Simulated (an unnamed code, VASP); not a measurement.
Two plane-wave programs on KBr

Contents of INCAR:

```
PREC = Accurate
ENCUT = 600
EDIFF = 1E-6
ISMEAR = -1
SIGMA = 0.0127
LREAL = F
LASPH = T
NELM = 150
ALGO = Normal
ISIF = 3
LWAVE = F
LCHARG = F
MAGMOM = 0 0 0 0 0 0
LORBIT = 11
LSORBIT = T
GGA_COMPAT = F
LORBMOM = T
GGA = PE
IBRION = 2
NSW = 60
EDIFFG = -0.01
```

The input KPOINTS:

```
regular mesh
0
Gamma
  5 5 5
```

The input POSCAR:

```
KBr
1.0
    0.0000000000      3.3069800000      3.3069800000
    3.3069800000      0.0000000000      3.3069800000
    3.3069800000      3.3069800000      0.0000000000
K Br
1 1
Direct
    0.0000000000      0.0000000000      0.0000000000
    0.5000000000      0.5000000000      0.5000000000
```

Input for the unnamed code:

```yaml
crystal:
  lattice:
    - [0.0, 3.30698, 3.30698]
    - [3.30698, 0.0, 3.30698]
    - [3.30698, 3.30698, 0.0]
  atoms:
    - { symbol: K, position: [0.0, 0.0, 0.0] }
    - { symbol: Br, position: [0.5, 0.5, 0.5] }
  symmetry: { tolerance: 0.0003 }
kpoints:
  mp_grid: { grid: [5, 5, 5], shift: [0, 0, 0] }
magnetization:
  noncollinear: true
  spin_orbit: true
scf:
  occupations: { method: fermi_dirac, width: 0.0127 }
hamiltonian:
  pseudopotentials: { kind: paw_fr }
  xc: pbe
basis:
  ecutwfc: 420
output:
  forces: true
  stress: true
  eigenvalues: true
relax:
  max_steps: 40
  cell: {}
```

The cell was built by a generator and needn't be a form met in nature.

Alike in both runs: task relaxation of cell and atoms; functional PBE; k mesh 5 × 5 × 5; occupations fermi-dirac, width 0.0127 eV; non-collinear spin, spin-orbit coupling.

|  | VASP | unnamed code |
| --- | --- | --- |
| version | VASP 6.6.1 | unnamed code |
| potentials or method | VASP PAW PBE potentials, release 64 (K_sv, Br) | PAW plane waves |
| plane-wave cutoff (eV) | 600 | 420 |
| valence electrons in the cell | 16 | 16 |

VASP gave:

| Item | Value |
| --- | --- |
| gap on the k mesh at the Fermi level, each at its own relaxed structure (eV) | 4.14 |
| net moment per atom (μB) | 0.00 |
| relaxed volume (Å³/atom) | 37.83 |
| relaxed cell length with the largest relative difference (Å) | 4.748 |
| energy change over the relaxation (meV/atom) | -3 |

Task: What did the unnamed code give for the same quantities?

Result: gap on the k mesh at the Fermi level, each at its own relaxed structure (eV): 4.16; net moment per atom (μB): 0.00; relaxed volume (Å³/atom): 37.64; relaxed cell length with the largest relative difference (Å): 4.739; energy change over the relaxation (meV/atom): -3.

Cost of the runs:

|  | unnamed code | VASP |
| --- | --- | --- |
| wall time | 12 s | not given |
| run on | 1 thread | 1 core |
| processor | Arm Neoverse V2 | Intel Xeon 6975P-C (Granite Rapids) |
| launch command | `dft run input.yaml --threads 1 --pin off --max-ram 2560MiB --backend cpu --events-out ev --progress --plain --runs-dir out` | `mpirun -np 1 vasp_ncl > vasp.out` |

Each time is that of a single run on a host shared with other jobs, which can slow it. The unnamed code's time covers its whole relaxation, of 4 steps. The unnamed code was a development build.
